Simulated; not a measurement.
Theory: DFT PBE, scalar-relativistic, plane waves, PAW. Each cell gets a short relaxation within its symmetry: 420 eV, a coarse mesh through Γ, smearing of 0.2 eV, at most 16 steps to 0.08 eV/Å and 0.8 GPa. No spin polarisation. Energies are free energies per atom, good to about 0.1 eV/atom between metallic cells, end volumes are rough, and groups of ends are read at 0.1 Å.

Two trial cells of Si6Sn, not yet relaxed:

A.

```
CELL_PARAMETERS angstrom
0.00000 4.08047 4.08047
4.08047 0.00000 4.08047
4.08047 4.08047 0.00000
ATOMIC_POSITIONS crystal
Si 0.28820 0.71180 0.71180
Si 0.71180 0.28820 0.28820
Si 0.71180 0.28820 0.71180
Si 0.28820 0.71180 0.28820
Si 0.71180 0.71180 0.28820
Si 0.28820 0.28820 0.71180
Sn 0.00000 0.00000 0.00000
```

B.

```
CELL_PARAMETERS angstrom
5.54054 0.00000 0.00000
-2.77027 4.79825 0.00000
0.00000 0.00000 5.11933
ATOMIC_POSITIONS crystal
Si 0.33300 0.00000 0.25000
Si 0.00000 0.33300 0.25000
Si 0.66700 0.66700 0.25000
Si 0.00000 0.66700 0.75000
Si 0.66700 0.00000 0.75000
Si 0.33300 0.33300 0.75000
Sn 0.00000 0.00000 0.00000
```

Question: Does the order of the two change on relaxation?

Answer: As given, A is lower by 0.63 eV/atom. Relaxed, B is lower by 0.25 eV/atom, so the order turns round. A goes from Fm-3m at 19.4 Å³/atom to Fm-3m at 28.5 Å³/atom and gains 0.60 eV/atom. B goes from P-31m at 19.4 Å³/atom to P6/mmm at 17.6 Å³/atom and gains 1.48 eV/atom. The closest pair in A goes from Si–Sn at 2.35 Å to Si–Si at 2.46 Å. The closest pair in B goes from Si–Sn at 2.25 Å to Si–Si at 2.45 Å. At the end: counting Si atoms around Sn (those within 1.25 times the shortest such distance or 1.15 times the sum of covalent radii, 1.27 where that leaves under three; the shortest distance is added where it exceeds 1.18 times the sum of covalent radii), A has Sn 6 and B has Sn 12 from 3.0 Å.

Run times: of two of the runs behind this (PBE cell relaxation; inputs of 7 atoms), the shorter took 44 s of wall time and the longer 53 s, on one thread of AMD EPYC (Zen 3). Launch command: `dft run input.yaml --threads 1 --pin off --max-ram 2560MiB --backend cpu --events-out ev --progress --plain --runs-dir out`. The hosts were shared with other jobs. The program was a development build.
